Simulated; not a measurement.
Theory: DFT PBE, scalar-relativistic, plane waves, PAW. All cells share a 420 eV cutoff and Γ-centred k meshes spaced about 0.3 Å⁻¹ or finer (0.25 for metals, 2π included). No spin polarisation in the final relaxations.

All energies are static (0 K, no zero-point motion). All come from trial cells, and lower structures may exist.

Question: These unrelaxed guesses for Sb₂Te₄O are each relaxed within their symmetry. Order them by the energy at which they end, lowest first.
A.

```
Sb Te O
1.0
     2.05000    1.18357   13.53333
    -2.05000    1.18357   13.53333
     0.00000   -2.36714   13.53333
Sb Te O
2 4 1
Cartesian
  0.0000 0.0000 12.0176
  0.0000 0.0000 28.5824
  0.0000 0.0000 23.7672
  0.0000 0.0000 16.8328
  0.0000 0.0000 5.1968
  0.0000 0.0000 35.4032
  0.0000 0.0000 0.0000
```

B.

```
Sb Te O
1.0
     4.10000    0.00000    0.00000
     0.00000    4.10000    0.00000
     0.00000    0.00000   11.70000
Sb Te O
2 4 1
Direct
  0.00000 0.50000 0.00000
  0.50000 0.00000 0.00000
  0.00000 0.50000 0.50000
  0.50000 0.00000 0.50000
  0.50000 0.50000 0.81000
  0.50000 0.50000 0.19000
  0.00000 0.00000 0.00000
```

C.

```
Sb Te O
1.0
     3.53199   -3.52955    0.00000
     3.53199    3.52955    0.00000
    -3.44922    0.00000    7.92494
Sb Te O
2 4 1
Direct
  0.63612 0.63612 0.28063
  0.36388 0.36388 0.71937
  0.50000 0.00000 0.00000
  0.85055 0.85055 0.69352
  0.00000 0.50000 0.00000
  0.14945 0.14945 0.30648
  0.00000 0.00000 0.00000
```

D.

```
Sb Te O
1.0
     3.55000   -2.05000    0.00000
     3.55000    2.05000    0.00000
    -2.36956    0.00000   13.49352
Sb Te O
2 4 1
Direct
  0.33000 0.33000 0.11100
  0.67000 0.67000 0.88900
  0.74800 0.74800 0.24400
  0.25200 0.25200 0.75600
  0.87200 0.87200 0.61500
  0.12800 0.12800 0.38500
  0.00000 0.00000 0.00000
```

Answer: D (ends in C2/m, 0 meV/atom), B (ends in P4/mmm, 121 meV/atom), A (ends in R-3m, 142 meV/atom), C (ends in C2/m, 164 meV/atom).

No dispersion correction is applied, so the spacing and binding between layers, chains or molecules are poorly described (C2/m at 37.3 Å³/atom, P4/mmm), and this can change margins and order among such cells. These runs have no spin–orbit coupling, which can matter for Sb and Te. Cells relaxed within their symmetry can be saddle points. Some candidate types were left out of the draw beforehand, so a known form may be missing.

Run times: 8 of the runs behind this (PBE cell relaxation; inputs of 7 atoms) needed 12 s to 7.2 min of wall time each (median 57 s), on one thread of Intel Xeon 6975P-C (Granite Rapids). Launch command: `dft run input.yaml --threads 1 --pin off --max-ram 2560MiB --backend cpu --events-out ev --progress --plain --runs-dir out`. The hosts were shared, and the program was a development build.
